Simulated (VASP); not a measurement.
# Sn: convergence, equation of state

Sn, I4_1/amd (no. 141), 2 atoms in the cell. PBEsol; PAW potentials Sn_d (PBE set). VASP 6.6.1.

Wanted: equilibrium volume within 0.125 %; bulk modulus within 1 %.

What the run is for: choice of potentials; Volumes (times the given one): 0.91, 0.94, 0.97, 1, 1.03, 1.06, 1.09.

## Potentials and cutoff

| Potentials and cutoff | Equilibrium volume (Å³/atom) | Bulk modulus (GPa) | Time (s) |
|---|---|---|---|
| Sn_d_GW, ENCUT 450 | 26.83 | 56.29 | 588 |
| Sn_d, ENCUT 450 | 26.86 | 56.22 | 397 |
| Sn, ENCUT 450 | 26.89 | 57.23 | 181 |

Chosen: Sn_d, ENCUT 450, the fastest of those that stay within the tolerance.

## All choices together

| Input | Equilibrium volume (Å³/atom) | Bulk modulus (GPa) | Time (s) |
|---|---|---|---|
| chosen settings | 26.86 | 56.22 | 397 |
| reference settings throughout | 26.83 | 56.29 | 588 |

The tolerance is met.

## The input

INCAR:
```
SYSTEM = Sn
  ALGO = Normal
  EDIFF = 1E-7
  ENCUT = 450
  GGA = PS
  GGA_COMPAT = .FALSE.
  ISIF = 2
  ISMEAR = 1
  LASPH = .TRUE.
  LCHARG = .FALSE.
  LREAL = .FALSE.
  LWAVE = .FALSE.
  NELM = 120
  NSW = 0
  PREC = Accurate
  SIGMA = 0.1
```

KPOINTS:
```
k-points
0
Gamma
  12 12 12
```

POSCAR.step1:
```
Sn
1.0
   -2.8491493070      2.8491493070      1.5498069642
    2.8491493070     -2.8491493070      1.5498069642
    2.8491493070      2.8491493070     -1.5498069642
Sn
2
Direct
    0.0000000000      0.0000000000      0.0000000000
    0.7500000000      0.2500000000      0.5000000000
```

POSCAR.step2:
```
Sn
1.0
   -2.8801207477      2.8801207477      1.5666540120
    2.8801207477     -2.8801207477      1.5666540120
    2.8801207477      2.8801207477     -1.5666540120
Sn
2
Direct
    0.0000000000      0.0000000000      0.0000000000
    0.7500000000      0.2500000000      0.5000000000
```

POSCAR.step3:
```
Sn
1.0
   -2.9104400363      2.9104400363      1.5831463188
    2.9104400363     -2.9104400363      1.5831463188
    2.9104400363      2.9104400363     -1.5831463188
Sn
2
Direct
    0.0000000000      0.0000000000      0.0000000000
    0.7500000000      0.2500000000      0.5000000000
```

POSCAR.step4:
```
Sn
1.0
   -2.9401404553      2.9401404553      1.5993019889
    2.9401404553     -2.9401404553      1.5993019889
    2.9401404553      2.9401404553     -1.5993019889
Sn
2
Direct
    0.0000000000      0.0000000000      0.0000000000
    0.7500000000      0.2500000000      0.5000000000
```

POSCAR.step5:
```
Sn
1.0
   -2.9692526501      2.9692526501      1.6151376919
    2.9692526501     -2.9692526501      1.6151376919
    2.9692526501      2.9692526501     -1.6151376919
Sn
2
Direct
    0.0000000000      0.0000000000      0.0000000000
    0.7500000000      0.2500000000      0.5000000000
```

POSCAR.step6:
```
Sn
1.0
   -2.9978049079      2.9978049079      1.6306688148
    2.9978049079     -2.9978049079      1.6306688148
    2.9978049079      2.9978049079     -1.6306688148
Sn
2
Direct
    0.0000000000      0.0000000000      0.0000000000
    0.7500000000      0.2500000000      0.5000000000
```

POSCAR.step7:
```
Sn
1.0
   -3.0258234002      3.0258234002      1.6459095936
    3.0258234002     -3.0258234002      1.6459095936
    3.0258234002      3.0258234002     -1.6459095936
Sn
2
Direct
    0.0000000000      0.0000000000      0.0000000000
    0.7500000000      0.2500000000      0.5000000000
```

Commands (each step's output is kept before the next begins):
```
cat potpaw_PBE.64/Sn_d/POTCAR > POTCAR
cp POSCAR.step1 POSCAR
mpirun -np 1 vasp_std > vasp.out
cp POSCAR.step2 POSCAR
mpirun -np 1 vasp_std > vasp.out
cp POSCAR.step3 POSCAR
mpirun -np 1 vasp_std > vasp.out
cp POSCAR.step4 POSCAR
mpirun -np 1 vasp_std > vasp.out
cp POSCAR.step5 POSCAR
mpirun -np 1 vasp_std > vasp.out
cp POSCAR.step6 POSCAR
mpirun -np 1 vasp_std > vasp.out
cp POSCAR.step7 POSCAR
mpirun -np 1 vasp_std > vasp.out
```

Limits: Total energies under different potentials can't be compared; the cell and the gap can; every volume keeps the cell's shape and the atoms' fractional positions, so the modulus is that of a clamped cell, stiffer than the relaxed one, above all in layered crystals.

The chosen input took VASP 6.6.1 397 s on 1 core (AMD EPYC 9R45 (Zen 5)), a shared host.
